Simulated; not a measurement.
# What a trial cell of Na₃Se₂ relaxes into

Level of theory: DFT PBE, scalar-relativistic, plane waves, PAW. Cutoff 420 eV, Γ-centred k mesh, Gaussian smearing, no spin polarisation in the final step.

The start puts Na₃Se₂ on the anti-A-type sesquioxide structure type (P-3m1, No. 164), with Se in place of La, Na in place of O, at a guessed volume.

```
Na Se
1.0
     4.36232    0.00000    0.00000
    -2.18116    3.77788    0.00000
     0.00000    0.00000    6.78707
Na Se
3 2
Cartesian
  0.0000 0.0000 0.0000
  0.0000 2.5186 4.3777
  2.1812 1.2593 2.4094
  0.0000 2.5186 1.6628
  2.1812 1.2593 5.1242
```

Cell and atoms relax at zero pressure; the relaxation can't lower the symmetry of the start. After a coarse first stage the cell is made exact in the group found at 0.06 Å.

Formation energies are uncorrected and refer to the elements' standard structures at the same level.

**Question.** Describe the relaxed structure.

**Answer.** It keeps P-3m1 (No. 164). The result has the A-type sesquioxide structure. Conventional cell: a = 4.922 Å, c = 6.276 Å. Na on Wyckoff site a (1 atom of the primitive cell) is coordinated by 6 Se at 3.15 Å and 6 Na at 3.44 Å; Na on Wyckoff site d (2 atoms of the primitive cell) is coordinated by 4 Se at 2.90–2.96 Å, 1 Se at 3.31 Å, 3 Na at 3.44 Å and 3 Na at 3.71 Å; Se is coordinated by 4 Na at 2.90–2.96 Å and 4 Na at 3.15–3.31 Å.

```cif
data_structure
_symmetry_space_group_name_H-M 'P-3m1'
_symmetry_Int_Tables_number 164
_cell_length_a 4.9216
_cell_length_b 4.9216
_cell_length_c 6.2757
_cell_angle_alpha 90.000
_cell_angle_beta 90.000
_cell_angle_gamma 120.000
_cell_volume 131.65
loop_
_atom_site_label
_atom_site_type_symbol
_atom_site_symmetry_multiplicity
_atom_site_Wyckoff_symbol
_atom_site_fract_x
_atom_site_fract_y
_atom_site_fract_z
_atom_site_occupancy
Na1 Na 1 a 0.00000 0.00000 0.00000 1
Na2 Na 2 d 0.33333 0.66667 0.69000 1
Se1 Se 2 d 0.33333 0.66667 0.21755 1
```

**Question.** What are its volume, energy, density and gap?

**Answer.** The volume per atom is 26.33 Å³, the density is 2.86 g/cm³ and the energy over the elements is -0.81 eV/atom. The gap on the 12×12×6 mesh is 0 eV (a metal).

The final run used a 12×12×6 mesh on its 5-atom cell and 0.10 eV smearing. The k mesh leaves about 4 meV/atom of noise in metals. A structure relaxed within its symmetry needn't be a true minimum. The steps took roughly 110 core-seconds in all.

Cost: 3 runs of about 1.8 core-minutes in all, on Arm Neoverse V2 (shared hosts).